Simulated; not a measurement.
input.yaml

```yaml
crystal:
  lattice:
    - [0.0, 2.2696688951, 2.2696688951]
    - [2.2696688951, 0.0, 2.2696688951]
    - [2.2696688951, 2.2696688951, 0.0]
  atoms:
    - { symbol: Sc, position: [0.0, 0.0, 0.0] }
hamiltonian:
  xc: lda
  pseudopotentials:
    kind: paw
    paw:
      Sc: "pseudopotentials/Sc.paw"
basis:
  ecutwfc: 420
  fft_grid_basis: typed
kpoints:
  mp_grid: { grid: [20, 20, 20], shift: [0, 0, 0] }
magnetization:
  spin_polarized: false
scf:
  occupations: { method: fermi_dirac, width: 0.1 }
output:
  stress: true
```

and its output:

```
Warning: the record states the generating functional pbe (its physics header spells it `PBE`), which answers neither for hamiltonian.xc's functional nor for the lda family's — results may be inconsistent (PPs are generated against a specific XC)
Engine: dft, aarch64-unknown-linux-gnu
Pseudopotentials: kind: paw
Pseudopotential: Sc, paw, valence charge 11, recommended cutoff 420 eV (normal) 
Functional definition: SPW92
  exchange = slater_x
  correlation = pw_c
Crystal: 1 atoms, lattice volume = 23.384 Å³
Basis set: ecut = 420 eV, 459 PW (Γ)
Bands: 10, of which v1, the nominal top of the filled ones, is band 6 counted from 1 (5 counted from 0)
Symmetry: 48 space group operations
Space group: Fm-3m (ITA 225), of the structure as read, at distance tolerance 2.9e-5 Å
k-points: 256 of 8000
Non-local potential: Sc, projectors of the file, l = 0: 3, l = 1: 2, l = 2: 3, l = 3: 1
PAW form: soft (Blöchl's): semilocal exchange-correlation on the pseudo side does not see the compensation charge
PAW frozen core: Sc, regenerated for the run's functional, and the local potential with it (the file was generated under x = pbe(κ = 0.804, μ = 0.2195149727645171), c = pbe(β = 0.06672455060314922))
PAW one-centre angular grid: Sc, 590 points (default); XC on 64 Gauss nodes
Initial density: superposition of atomic densities (neutral atoms: chi_scale 0, normalization atom), corrected by the library's trained network
Initial wavefunctions: pseudopotential atomic-orbital guess
Functional: x = slater, c = lda
SCF iter   1: F=—  HF=-2088.995731 eV  |F-HF|=—  |Δ(HF+E_count)|=         —  Δρ=4.41e-3  dr2=2.26e-3  ethr=1.77e-3  ⟨swp⟩=4.2  Hψ=13352  notcnv=0
SCF iter   2: F=—  HF=-2088.995397 eV  |F-HF|=—  |Δ(HF+E_count)|=   3.35e-4  Δρ=2.58e-3  dr2=8.99e-4  ethr=2.06e-5  ⟨swp⟩=1.0  Hψ=4608  notcnv=0
SCF iter   3: F=—  HF=-2088.995457 eV  |F-HF|=—  |Δ(HF+E_count)|=   6.04e-5  Δρ=5.05e-4  dr2=4.24e-5  ethr=8.17e-6  ⟨swp⟩=1.2  Hψ=2607  notcnv=0
SCF iter   4: F=—  HF=-2088.995443 eV  |F-HF|=—  |Δ(HF+E_count)|=   1.45e-5  Δρ=1.05e-4  dr2=2.42e-6  ethr=3.85e-7  ⟨swp⟩=2.2  Hψ=3998  notcnv=0
iter 5 did not close the SCF: its close was put off for the readings that it lacked (scf_convergence_deferred on its scf_iter line)
SCF iter   5: F=-2088.995442 eV  HF=-2088.995442 eV  |F-HF|=4.91e-10  |Δ(HF+E_count)|=   7.39e-7  Δρ=2.02e-5  dr2=2.45e-8  ethr=2.20e-8  ⟨swp⟩=2.7  Hψ=4035  notcnv=0
SCF iter   6: F=-2088.995442 eV  HF=-2088.995442 eV  |F-HF|=4.78e-10  |Δ(HF+E_count)|=   1.85e-9  Δρ=2.36e-6  dr2=9.25e-10  ethr=2.23e-10  ⟨swp⟩=2.0  Hψ=7551  notcnv=0
SCF 1 converged in 6 iterations: F = -2088.995442 eV  dr2 = 9.25e-10
SCF converged after 6 iterations
Free energy (F): -2088.995442 eV
Harris-Foulkes:  -2088.995442 eV  (|F-HF|=4.78e-10)
Internal energy: -2088.936657 eV  (E = F + TS)
E sigma→0 (E₀):  -2088.966050 eV
Entropy (-TS):   -0.058785 eV (-58.785 meV/atom)
Fermi energy:    9.657627 eV
--- Per-component energies (eV) ---
  E_band       = -161.169741
  E_kinetic    = 260.908517
  E_local      = -825.299124  (includes V_loc(G=0)·N_el)
  E_nonlocal   = 87.384267
  E_hartree    = 280.779837
  E_xc         = -102.934471
  E_vxc        = -128.309613  (∫ρ·V_xc dr)
  E_paw        = -910.165154  (= ΣΔE_a)
  E_vpaw       = -117.414349  (= ΣTr[D̂ρ^β])
  E_aug_tail   = 0.000009  (compensation charges beyond the density's cutoff)
  E_ewald      = -879.915460
  E_core_change = 0.304923  (= ΣΔE_core)
  E_smearing   = -0.058785  (= −TS)
  E_closure    = 0.000000  (closes the sum)
  Σ components = -2088.995442   (vs F -2088.995442, Δ=0.00e0)
--- Stress (GPa, compression-positive) ---
       -2.165121       0.000000       0.000000
       -0.000000      -2.165121       0.000000
       -0.000000       0.000000      -2.165121
  P = ⅓ Tr σ = -2.1651 GPa (-21.651 kbar)
```

Cost: the run behind this took 1.9 s (wall time) on 2 threads (processor not recorded). The program was a development build.
